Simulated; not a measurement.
## Harmonic thermodynamics of LiCd

Method: DFT PBE, scalar-relativistic, plane waves, PAW. Plane waves to 420 eV; Γ-centred k mesh 12×12×12; Fermi-Dirac smearing of 0.15 eV. No spin polarisation. Phonons by linear response, acoustic sum rule imposed.

Relaxed structure:
```yaml
crystal:
  lattice:
    - [0.00000, 3.36844, 3.36844]
    - [3.36844, 0.00000, 3.36844]
    - [3.36844, 3.36844, 0.00000]
  atoms:
    - { symbol: Li, position: [0.00000, 0.00000, 0.00000] }
    - { symbol: Li, position: [0.25000, 0.25000, 0.25000] }
    - { symbol: Cd, position: [0.50000, 0.50000, 0.50000] }
    - { symbol: Cd, position: [0.75000, 0.75000, 0.75000] }
```

The cell was relaxed from a distorted copy of a database structure. In a metal, frequencies and elastic constants depend on the k mesh and the smearing, soft modes and shear constants most. The q mesh is coarse, so values between its points are rough. It needn't be the stable form of this composition.

Force constants from linear response on a 2×2×2 q mesh, interpolated to a fine mesh.

Phonon density of states, in bins of 5 cm⁻¹:
bin centre (cm⁻¹), share of modes (%) and a bar:
```
      2.5        0.0
      7.5        0.1
     12.5        0.3 #
     17.5        0.5 ##
     22.5        0.9 ###
     27.5        1.7 #####
     32.5        3.0 #########
     37.5        3.5 ##########
     42.5        4.5 #############
     47.5        2.6 ########
     52.5        0.3 #
     57.5        0.5 ##
     62.5        1.3 ####
     67.5        2.0 ######
     72.5        2.5 #######
     77.5        0.8 ##
     82.5        0.4 #
     87.5        0.7 ##
     92.5        1.7 #####
     97.5        3.5 ##########
    102.5        3.9 ###########
    107.5        5.9 #################
    112.5        6.6 ###################
    117.5        2.9 ########
    122.5        0.0
    127.5        0.0
    132.5        0.0
    137.5        0.0
    142.5        0.0
    147.5        0.0
    152.5        0.0
    157.5        0.0
    162.5        0.0
    167.5        0.0
    172.5        0.0
    177.5        0.0
    182.5        0.0
    187.5        0.0
    192.5        0.0
    197.5        3.1 #########
    202.5        3.2 #########
    207.5       10.2 ##############################
    212.5        0.8 ##
    217.5        0.9 ###
    222.5        1.0 ###
    227.5        1.0 ###
    232.5        1.0 ###
    237.5        1.0 ###
    242.5        0.9 ###
    247.5        0.8 ##
    252.5        0.7 ##
    257.5        0.4 #
    262.5        0.3 #
    267.5        1.0 ###
    272.5        1.9 #####
    277.5        2.2 ######
    282.5        1.1 ###
    287.5        0.7 ##
    292.5        0.5 #
    297.5        0.3 #
    302.5        5.1 ###############
    307.5        9.1 ###########################
    312.5        2.6 ########
    317.5        0.1
```

Q: How much zero-point energy does an atom carry?

A: 30.9 meV.

Q: How large are the vibrational entropy and heat capacity at 300 K?

A: S = 4.50 k_B and C_V = 2.80 k_B per atom, 93 % of the Dulong–Petit value.

Q: Tabulate them against temperature.

A:
```tsv
T (K)	F_vib (meV/atom)	S (k_B/atom)	C_V (k_B/atom)
100	23.9	1.82	1.89
200	0.9	3.40	2.59
300	-33.4	4.50	2.80
400	-75.8	5.32	2.88
500	-124.6	5.97	2.92
600	-178.4	6.50	2.95
700	-236.4	6.96	2.96
800	-298.1	7.35	2.97
900	-363.0	7.70	2.98
1000	-430.8	8.02	2.98
```

Run time: the PBE phonon run behind this took 12 min on one thread of Intel Xeon at 2.7 GHz, with a peak memory of 1.8 GiB. Command: `dft run input.yaml --threads 1 --pin off --max-ram 2560MiB --backend cpu --events-out ev --progress --plain --runs-dir out`. The host was shared with other jobs. The program was a development build.
